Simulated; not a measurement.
Input

```yaml
crystal:
  lattice:
    - [4.2904483591, 0.0, 0.0]
    - [-2.1452241795, 3.7156372726, 0.0]
    - [0.0, 0.0, 2.3063993473]
  atoms:
    - { symbol: Cr, position: [1.0, 0.0, 0.0] }
    - { symbol: Cr, position: [0.3333333333, 0.6666666667, 0.5] }
    - { symbol: Cr, position: [0.6666666667, 0.3333333333, 0.5] }
hamiltonian:
  xc: blyp
  pseudopotentials:
    kind: paw
    paw:
      Cr: "pseudopotentials/Cr.paw"
basis:
  ecutwfc: 420
  fft_grid_basis: typed
kpoints:
  mp_grid: { grid: [11, 11, 18], shift: [0, 0, 0] }
magnetization:
  spin_polarized: false
scf:
  occupations: { method: fermi_dirac, width: 0.1 }
output:
  write_density: true
  write_potential: true
  elf: true
  volumetric_format: npy
```

Output

```
Engine: dft, x86_64-unknown-linux-gnu
Pseudopotentials: kind: paw
Pseudopotential: Cr, paw, valence charge 14, recommended cutoff 420 eV (normal) 
Functional definition: BLYP
  parameter beta = 0.0042
  parameter a = 0.04918
  parameter b = 0.132
  parameter c = 0.2533
  parameter d = 0.349
  exchange = b88_x(beta = beta)
  correlation = lyp_c(a = a, b = b, c = c, d = d)
Crystal: 3 atoms, lattice volume = 36.768 Å³
Basis set: ecut = 420 eV, 709 PW (Γ), exchange–correlation on 60×60×32 points (8 copies of the dense FFT grid, shifted against one another)
Bands: 26, of which v1, the nominal top of the filled ones, is band 21 counted from 1 (20 counted from 0)
Symmetry: 24 space group operations
Space group: P6/mmm (ITA 191), of the structure as read, at distance tolerance 3.3e-5 Å
k-points: 160 of 2178
Non-local potential: Cr, projectors of the file, l = 0: 3, l = 1: 2, l = 2: 3, l = 3: 1
PAW form: soft (Blöchl's): semilocal exchange-correlation on the pseudo side does not see the compensation charge
PAW frozen core: Cr, regenerated for the run's functional, and the local potential with it (the file was generated under x = pbe(κ = 0.804, μ = 0.2195149727645171), c = pbe(β = 0.06672455060314922))
PAW one-centre angular grid: Cr, 590 points (default); XC on 64 Gauss nodes
Initial density: superposition of atomic densities (neutral atoms: chi_scale 0, normalization atom), corrected by the library's trained network
Initial wavefunctions: pseudopotential atomic-orbital guess
Functional: x = b88, c = lyp
SCF iter   1: F=—  HF=-10152.971753 eV  |F-HF|=—  |Δ(HF+E_count)|=         —  Δρ=4.12e-2  dr2=7.07e-1  ethr=1.77e-3  ⟨swp⟩=3.4  Hψ=12761  notcnv=0
SCF iter   2: F=—  HF=-10152.896643 eV  |F-HF|=—  |Δ(HF+E_count)|=   7.51e-2  Δρ=2.07e-2  dr2=2.36e-1  ethr=1.68e-3  ⟨swp⟩=2.0  Hψ=5891  notcnv=0
SCF iter   3: F=—  HF=-10152.882022 eV  |F-HF|=—  |Δ(HF+E_count)|=   1.46e-2  Δρ=5.62e-3  dr2=1.48e-2  ethr=5.62e-4  ⟨swp⟩=1.6  Hψ=4342  notcnv=0
SCF iter   4: F=—  HF=-10152.880459 eV  |F-HF|=—  |Δ(HF+E_count)|=   1.56e-3  Δρ=1.21e-3  dr2=4.83e-4  ethr=3.52e-5  ⟨swp⟩=2.0  Hψ=5499  notcnv=0
SCF iter   5: F=—  HF=-10152.880561 eV  |F-HF|=—  |Δ(HF+E_count)|=   1.02e-4  Δρ=3.95e-4  dr2=3.83e-5  ethr=1.15e-6  ⟨swp⟩=2.2  Hψ=5332  notcnv=0
SCF iter   6: F=—  HF=-10152.880639 eV  |F-HF|=—  |Δ(HF+E_count)|=   7.83e-5  Δρ=1.05e-4  dr2=3.72e-6  ethr=9.12e-8  ⟨swp⟩=2.0  Hψ=5662  notcnv=0
SCF iter   7: F=—  HF=-10152.880639 eV  |F-HF|=—  |Δ(HF+E_count)|=   4.63e-7  Δρ=2.06e-5  dr2=1.56e-7  ethr=8.85e-9  ⟨swp⟩=1.7  Hψ=4346  notcnv=0
SCF iter   8: F=-10152.880639 eV  HF=-10152.880639 eV  |F-HF|=1.42e-10  |Δ(HF+E_count)|=   3.58e-9  Δρ=3.14e-6  dr2=2.88e-9  ethr=2.38e-10  ⟨swp⟩=2.3  Hψ=8678  notcnv=0
SCF 1 converged in 8 iterations: F = -10152.880639 eV  dr2 = 2.88e-9
SCF converged after 8 iterations
Free energy (F): -10152.880639 eV
Harris-Foulkes:  -10152.880639 eV  (|F-HF|=1.42e-10)
Internal energy: -10152.719286 eV  (E = F + TS)
E sigma→0 (E₀):  -10152.799962 eV
Entropy (-TS):   -0.161353 eV (-53.784 meV/atom)
Fermi energy:    18.544374 eV
--- Per-component energies (eV) ---
  E_band       = -458.828472
  E_kinetic    = 1031.373263
  E_local      = -3736.751139  (includes V_loc(G=0)·N_el)
  E_nonlocal   = 238.798224
  E_hartree    = 1627.217700
  E_xc         = -413.463248
  E_vxc        = -526.099459  (∫ρ·V_xc dr)
  E_paw        = -3614.468799  (= ΣΔE_a)
  E_vpaw       = -720.583202  (= ΣTr[D̂ρ^β])
  E_aug_tail   = 0.001271  (compensation charges beyond the density's cutoff)
  E_ewald      = -5285.470929
  E_core_change = 0.044371  (= ΣΔE_core)
  E_smearing   = -0.161353  (= −TS)
  E_closure    = 0.000000  (closes the sum)
  Σ components = -10152.880639   (vs F -10152.880639, Δ=0.00e0)
--- Band table (eV; the first three rows and the last of 160) ---
  k-point 0: bands = ["-53.0205", "-52.8898", "-52.7925", "-24.4623", "-24.4623", "-24.4566", "-24.4566", "-23.9676", "-23.9676", "-23.8847", "-23.7670", "-23.7217", "11.1573", "15.0022", "16.2822", "16.5360", "16.5360", "16.6071", "16.6071", "16.6940", "18.1956", "18.1956", "19.8354", "19.8354", "19.8976", "19.8976"]
  k-point 1: bands = ["-53.0143", "-52.8850", "-52.7872", "-24.4578", "-24.4578", "-24.4506", "-24.4506", "-23.9659", "-23.9659", "-23.9188", "-23.8031", "-23.7554", "11.2598", "15.1097", "16.4216", "16.5027", "16.5027", "16.5826", "16.5826", "16.7995", "18.2039", "18.2039", "19.7713", "19.7713", "19.8606", "19.8606"]
  k-point 2: bands = ["-52.9964", "-52.8711", "-52.7718", "-24.4448", "-24.4448", "-24.4333", "-24.4333", "-24.0164", "-23.9614", "-23.9614", "-23.9065", "-23.8518", "11.5604", "15.4169", "16.3978", "16.3978", "16.5075", "16.5075", "16.8300", "17.1144", "18.2282", "18.2282", "19.5878", "19.5878", "19.7781", "19.7781"]
  k-point 159: bands = ["-52.8046", "-52.6811", "-52.6684", "-24.9905", "-24.8874", "-24.8665", "-24.3241", "-24.2272", "-24.2195", "-24.1457", "-24.0954", "-23.8804", "14.4643", "15.5736", "15.8185", "15.9575", "16.2293", "16.9819", "17.9513", "18.2038", "18.2998", "18.4461", "18.7808", "20.6993", "20.8375", "21.1626"]
```

Timing: the run behind this (3 atoms in its input) took 4.2 s (wall time) on 2 threads of Intel Xeon Platinum 8259CL (Skylake/Cascade Lake). The host was shared with other jobs. The program was a development build.
